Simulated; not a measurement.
What DFT gives for PdS₃

```
Pd S
1.0
     2.88553    4.98827    0.00000
     2.88553   -4.98827    0.00000
     1.89045    0.00000   -5.33522
Pd S
2 6
Direct
  0.16643 0.83357 0.50000
  0.83357 0.16643 0.50000
  0.57835 0.93139 0.26050
  0.06861 0.42165 0.73950
  0.42165 0.06861 0.73950
  0.93139 0.57835 0.26050
  0.77688 0.77688 0.74341
  0.22312 0.22312 0.25659
```

Level: a composed functional ({exchange: {pbe: {weight: 1.0, kappa: 0.942, mu: 0.2784}}, correlation: pbesol}), no spin polarisation; 420 eV; 6×6×5 Γ-centred mesh; fermi-dirac occupations (width 0.0895 eV); the program, fixed geometry.

**Charges.** Bader charges in e: Pd +0.51, S -0.17. In the mean Pd gives up most and S takes most.
**Contacts.** Pd–S at 2.26 Å: least valence density 0.73 e/Å³ and ELF 0.41 there. These are pseudo-fields; inside the PAW spheres they differ from the all-electron ones.
**Stress.** The pressure is 17.3 GPa (compression positive), so with the atoms held at these fractions the cell would first expand; the forces are large, so a full relaxation may end otherwise. The principal stresses 15.9, 18.0, 18.2 GPa differ, so its shape would change too.
**Electronic structure.** It is a metal, with about 5.8 states/eV a cell as the mean within 0.25 eV of the Fermi level, mostly S p (89 %).
**Forces.** The largest is on S3 (and as large on other atoms): 2.32 eV/Å, components (-0.61, 1.10, 1.95). It makes 133° with the line to a nearest neighbour, Pd1 at 2.26 Å.

Origin: a known structure type with other elements, at an estimated volume, so it need not be a known compound. Caveats: many states at the Fermi level without spin polarisation, so a magnetic state may lie lower; atoms or cell far from equilibrium; forces of this functional can be a tenth off on these datasets.

Run time: the run behind this (8 atoms in its input) took 2 min of wall time on one thread (processor not recorded). The program was a development build.
